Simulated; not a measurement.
Cu Kα1 powder pattern (kinematic, no thermal factors).
| 2θ (°) | relative intensity |
| --- | --- |
| 17.36 | 14 |
| 26.16 | 2 |
| 27.01 | 6 |
| 28.41 | 11 |
| 32.28 | 100 |
| 37.95 | 6 |
| 44.86 | 42 |
| 47.72 | 33 |
| 48.59 | 3 |
| 51.15 | 5 |
| 52.67 | 3 |
| 53.82 | 6 |
| 55.23 | 2 |
| 56.48 | 2 |
| 58.79 | 18 |
| 61.24 | 3 |
| 62.53 | 1 |
| 67.57 | 12 |
| 73.79 | 1 |
| 74.75 | 14 |
| 76.99 | 1 |
| 78.99 | 15 |
| 80.65 | 6 |
| 81.14 | 2 |
| 82.30 | 1 |
| 83.39 | 2 |
| 86.88 | 13 |
| 88.95 | 6 |

The pattern is computed from a structure relaxed with the program, DFT PBE, scalar-relativistic, plane waves, PAW. No spin polarisation. Its elements are As, Se.

Question: Give the structure.

Answer: As₂Se₃.
Space group P-3m1 (No. 164). a = 3.809 Å, b = 3.809 Å, c = 10.211 Å, α = 90.00°, β = 90.00°, γ = 120.00°
```tsv
atom	site	symmetry	x	y	z
As	2d	3m.	0.3333	0.6667	0.1734
Se	1a	-3m.	0.0000	0.0000	0.0000
Se	2d	3m.	0.3333	0.6667	0.6836
```

A pattern alone doesn't exclude other cells with like lines; this is the one computed.

It was reached by relaxing an invented guess, and it needn't be the stable form of this composition. No dispersion correction is applied, so the spacing between layers, chains or molecules is poorly fixed.

Wall-clock times with 5 atoms in the input, where recorded: PBE cell relaxation, 4.2 min; PBE single point, 4.2 min. They ran on one thread of Arm Neoverse N1. This isn't a like-for-like benchmark. The hosts were shared, so the times are rough. The program was a development build.
